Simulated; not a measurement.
**From a trial cell to the properties of PbI2 (fluorite structure)**

Level of theory: DFT, PBE, scalar-relativistic, no spin polarisation; plane waves to 420 eV with PAW datasets, 8×8×8 k-mesh, Gaussian smearing of 0.05 eV; PAW files: the program's generated set soft_2.

This is a trial structure; measured cells of the compound in the Crystallography Open Database are in space groups P-3m1, R-3m, P63mc.

The start:

```
Pb I
1.0
     0.00000    4.03578    4.03578
     4.03578    0.00000    4.03578
     4.03578    4.03578    0.00000
Pb I
1 2
Direct
  0.00000 0.00000 0.00000
  0.25000 0.25000 0.25000
  0.75000 0.75000 0.75000
```

The first steps of the search for zero pressure:

```csv
run,level,k-mesh,kind,V (Å³/atom),P (GPa),gap on the mesh (eV)
1,PBE,8×8×8,fixed cell,43.82,-0.9,1.69
2,PBE,8×8×8,fixed cell,43.56,-0.8,1.69
```

Task: At which volume does PBE reach zero pressure?

Result: 42.11 Å³/atom, about 3.9 % under the start.

The steps that followed:

```csv
run,level,k-mesh,kind,V (Å³/atom),P (GPa),E − E(final) (meV/atom),gap on the mesh (eV)
3,PBE,8×8×8,fixed cell,42.11,0.0,0.0,1.68
```

The cell is relaxed to zero pressure at this level.

The final structure (symmetry read at 0.01 Å). Symmetry: Fm-3m, No. 225, cubic system. The conventional cell has a = 7.965 Å, b = 7.965 Å, c = 7.965 Å, α = 90.00°, β = 90.00°, γ = 90.00°. Around Pb (site symmetry m-3m) lie 8 I at 3.45 Å. Around I (site symmetry -43m) lie 4 Pb at 3.45 Å. (Neighbours are counted to 15 % beyond the shortest distance.)

| atom | site | symmetry | x | y | z |
| --- | --- | --- | --- | --- | --- |
| Pb | 4a | m-3m | 0.0000 | 0.0000 | 0.0000 |
| I | 8c | -43m | 0.2500 | 0.7500 | 0.7500 |

- At the final geometry the gap, band path included, is 1.68 eV.
- The equation of state gives B0 = 25 GPa and B0′ = 4.8.
- The elastic tensor is positive definite (smallest eigenvalue 2.3 GPa).
- Against the elements' standard states, run alike and uncorrected, the formation energy is -0.55 eV/atom.
- The runs in the table took roughly 0.6 core-minutes.

**Reading the result.**

Bader charges against formal ones: Pb +1.02 (+2), I −0.51 (−1). The cations give up 51 % of the formal charge; Bader charges stay under formal ones because the anions' density reaches into the cations' basins, the more so the higher the formal charge and the softer the anion.

Kohn–Sham gaps of semilocal functionals lie under measured ones, often by a third or more. For elements this heavy, spin–orbit coupling would shift levels and gaps; it isn't included here.

Hardware used for the timed run behind this: 2 threads of Arm Neoverse N1. The host was shared, and the program was a development build.
